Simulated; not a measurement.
The calculation used DFT PBE, scalar-relativistic, plane waves, PAW. All cells share a 420 eV cutoff and Γ-centred k meshes spaced at most about 0.3 Å⁻¹ (about 0.25 or finer for metals, 2π included). No spin polarisation.

Temperature and zero-point effects are left out.

Question: Order these relaxed structures of MgGe5N by energy, lowest first, with the energy over the lowest of them.
A. Space group C2/m (No. 12), monoclinic, a = 4.276 Å, b = 9.639 Å, c = 6.076 Å, β = 97.0°. Around Mg lie 2 N at 2.14 Å and 10 Ge at 3.04–3.13 Å; Ge on a site of symmetry 1 has 1 N at 2.26 Å, 4 Ge at 2.68–2.93 Å, 2 Mg at 3.09–3.13 Å, 3 Ge at 3.18–3.28 Å, 2 Ge at 3.54–3.58 Å and 1 Mg at 3.59 Å; Ge on a site of symmetry 2/m is surrounded by 4 Ge at 2.79 Å, 2 Mg at 3.04 Å, 4 Ge at 3.28 Å, 2 N at 3.49 Å and 4 Ge at 3.54 Å; around N lie 2 Mg at 2.14 Å, 4 Ge at 2.26 Å and 2 Ge at 3.49 Å.
B. Space group P1 (No. 1), triclinic, a = 4.433 Å, b = 4.569 Å, c = 7.473 Å, α = 78.9°, β = 80.9°, γ = 72.9°. Mg is surrounded by 6 Ge at 2.74–3.13 Å; around Ge on its first site lie 1 N at 2.02 Å, 1 Ge at 2.58 Å, 2 Ge at 2.74–2.75 Å and 1 Mg at 2.85 Å; around Ge on its second site lie 1 N at 1.98 Å, 1 Ge at 2.60 Å, 1 Mg at 2.74 Å and 3 Ge at 2.94–3.06 Å; N has 4 Ge at 1.98–2.03 Å; 3 more sites not described.
C. Space group Cm (No. 8), monoclinic, a = 9.459 Å, b = 6.734 Å, c = 4.566 Å, β = 94.8°. Mg has 1 N at 2.02 Å and 1 Ge at 2.69 Å; around Ge on a site of symmetry m lie 1 N at 1.97 Å and 3 Ge at 2.71–2.75 Å; Ge on a second site of symmetry m is surrounded by 1 Ge at 2.61 Å, 1 Mg at 2.69 Å and 5 Ge at 2.89–3.01 Å; N is surrounded by 3 Ge at 1.97–2.01 Å and 1 Mg at 2.02 Å; 2 more sites not described.
D. Space group P-6m2 (No. 187), hexagonal, a = 3.851 Å, c = 10.081 Å. Mg is surrounded by 3 N at 2.22 Å; Ge on a site of symmetry 3m has 1 N at 2.07 Å and 3 Ge at 2.54 Å; around Ge on a second site of symmetry 3m lie 3 Ge at 2.54 Å and 3 Ge at 2.82 Å; N has 2 Ge at 2.07 Å and 3 Mg at 2.22 Å; 1 more site not described.

Answer: D (0 meV/atom), B (79 meV/atom), C (118 meV/atom), A (145 meV/atom). Counting Ge or Mg atoms around N (for each partner element, those within 1.25 times its shortest distance or 1.15 times the sum of covalent radii, where it is the nearest in units of that sum or under 1.3; a plus sign parts groups by distance over the sum of covalent radii): D has N 5; B has N 4; C has N 4; A has N 2+4. D holds Ge–Ge nets (shortest 2.54 Å); B holds Ge–Ge nets (shortest 2.56 Å); C holds Ge–Ge nets (shortest 2.61 Å) (bonds between like non-metal atoms; other contacts aren't counted). All come from invented guesses. Even the lowest of the cells shown lies +0.12 eV/atom against the elements.

The k mesh leaves some 4 meV/atom of noise in the energy of each metallic cell. Cells relaxed within their symmetry can be saddle points. Some types were kept out of the candidates beforehand, so the set may lack a known form.
